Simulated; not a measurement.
Below is a relaxed structure of HfTi5N6. The cell was found from a structure generator's guess, not taken from experiment.

Method: DFT PBE, scalar-relativistic, plane waves, PAW. Cutoff 420 eV, Γ-centred mesh, Gaussian smearing, no spin polarisation.

```xyz
12
Lattice="5.1635 0.0000 0.0000 -2.5818 4.4717 0.0000 0.0000 0.0000 5.1868" Properties=species:S:1:pos:R:3 pbc="T T T"
Hf    0.0000    0.0000    0.0000
Ti    1.7292    0.0000    2.5934
Ti   -0.8646    1.4975    2.5934
Ti    1.7172    2.9742    2.5934
Ti    2.5818    1.4906    0.0000
Ti    0.0000    2.9812    0.0000
N    -1.7040    2.9515    3.8704
N     3.4081    0.0000    3.8704
N     0.8777    1.5203    3.8704
N    -1.7040    2.9515    1.3164
N     3.4081    0.0000    1.3164
N     0.8777    1.5203    1.3164
```

Formation energies are uncorrected and refer to the elements' standard structures at the same level (N₂ as a molecule).

Problem. Find its symmetry and describe it.

Solution. P-62m (No. 189). Conventional cell: a = 5.164 Å, c = 5.187 Å. Hf has 6 N at 2.19 Å and 12 Ti at 2.98–3.12 Å; around Ti on a site of symmetry m2m lie 6 N at 2.11–2.16 Å, 10 Ti at 2.97–3.11 Å and 2 Hf at 3.12 Å; Ti on a site of symmetry -6 is surrounded by 6 N at 2.15 Å, 9 Ti at 2.98–3.11 Å and 3 Hf at 2.98 Å; N is surrounded by 5 Ti at 2.11–2.16 Å and 1 Hf at 2.19 Å.

Problem. How far does it lie from the elements in energy?

Solution. −1.59 eV/atom. It lies below the elements, which doesn't yet make it stable against other compounds or structures.

Problem. Is it a metal?

Solution. Yes, bands cross the Fermi level on the 12×12×8 mesh.

The last run used a 12×12×8 mesh (in the run's order of axes) for its 12-atom cell and Gaussian smearing of 0.10 eV. These runs have no spin–orbit coupling, which can matter for Hf. A structure relaxed within its symmetry needn't be a true minimum.

Wall-clock times with 12 atoms in the input, where recorded: PBE single point, 2.6 min; PBE cell relaxation (2 runs), 96 s to 9 min each. They ran on 4 threads of Intel Xeon at 2.7 GHz. Launch command: `dft run input.yaml --threads 4 --pin off --max-ram 8192MiB --backend cpu --events-out ev --progress --plain --runs-dir out`. Each time covers all that its run computed. The hosts were shared, and the program was a development build.
